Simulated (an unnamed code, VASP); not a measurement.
BeH: VASP beside the unnamed code

Contents of INCAR:

```
SYSTEM = BeH
  PREC = Accurate
  ENCUT = 520
  EDIFF = 1E-6
  ISMEAR = -1
  SIGMA = 0.0368
  LREAL = .FALSE.
  LASPH = .TRUE.
  NELM = 100
  ALGO = Normal
  ISIF = 2
  LWAVE = .FALSE.
  LCHARG = .TRUE.
  GGA = PE
  LELF = .TRUE.
  LVHAR = .TRUE.
  NBANDS = 8
```

KPOINTS

```
Automatic mesh
0
G
  8 8 8
  0 0 0
```

POSCAR

```
BeH
1.0
    0.0000000000      1.9764790000      1.9764790000
    1.9764790000      0.0000000000      1.9764790000
    1.9764790000      1.9764790000      0.0000000000
Be H
1 1
Direct
    0.0000000000      0.0000000000      0.0000000000
    0.5000000000      0.5000000000      0.5000000000
```

Input for the unnamed code:

```yaml
crystal:
  lattice:
    - [0.0, 1.976479, 1.976479]
    - [1.976479, 0.0, 1.976479]
    - [1.976479, 1.976479, 0.0]
  atoms:
    - { symbol: Be, position: [0.0, 0.0, 0.0] }
    - { symbol: H, position: [0.5, 0.5, 0.5] }
  symmetry: { tolerance: 0.0003 }
kpoints:
  mp_grid: { grid: [8, 8, 8], shift: [0, 0, 0] }
magnetization:
  spin_polarized: false
scf:
  occupations: { method: fermi_dirac, width: 0.0368 }
  initial_density: { chi_scale: 0.0 }
  eigensolver: { kind: davidson }
hamiltonian:
  pseudopotentials: { kind: paw }
  xc: pbe
basis:
  ecutwfc: 420
  ecutrho_ratio: 9
output:
  forces: true
  stress: true
  eigenvalues: true
```

The cell was built by a generator and needn't be a form met in nature.

Alike in both runs: task single point; functional PBE; k mesh 8 × 8 × 8; occupations fermi-dirac, width 0.0368 eV; no spin polarisation.

```csv
,VASP,unnamed code
version,VASP 6.6.1,unnamed code
potentials or method,"VASP PAW PBE potentials, release 64 (Be, H)",PAW plane waves
plane-wave cutoff (eV),520,420
valence electrons in the cell,3,3
```

```tsv
	VASP	unnamed code	unnamed code less VASP
gap on the k mesh at the Fermi level (eV)	none	none	-
pressure (GPa)	-20.0	-19.9	+0.10
```

A gap of «none» marks a metal or a gap that the smearing closes. With one functional, cell and mesh, what is left measures potentials, basis and numerics.

Caveats: so large a pressure means that the cell lies far from this level's equilibrium, or that cutoff or potentials fall short (VASP).

Time and hardware:

- unnamed code: 0.49 s of wall time on 1 thread of an Intel Xeon 6975P-C (Granite Rapids), started by `dft run input.yaml --threads 1 --pin off --max-ram 2560MiB --backend cpu --events-out ev --progress --plain --runs-dir out`.

Each run was timed once on a shared host, so it is rough. A run may also have computed things that aren't shown. The unnamed code was a development build. These times show the scale of the cost.
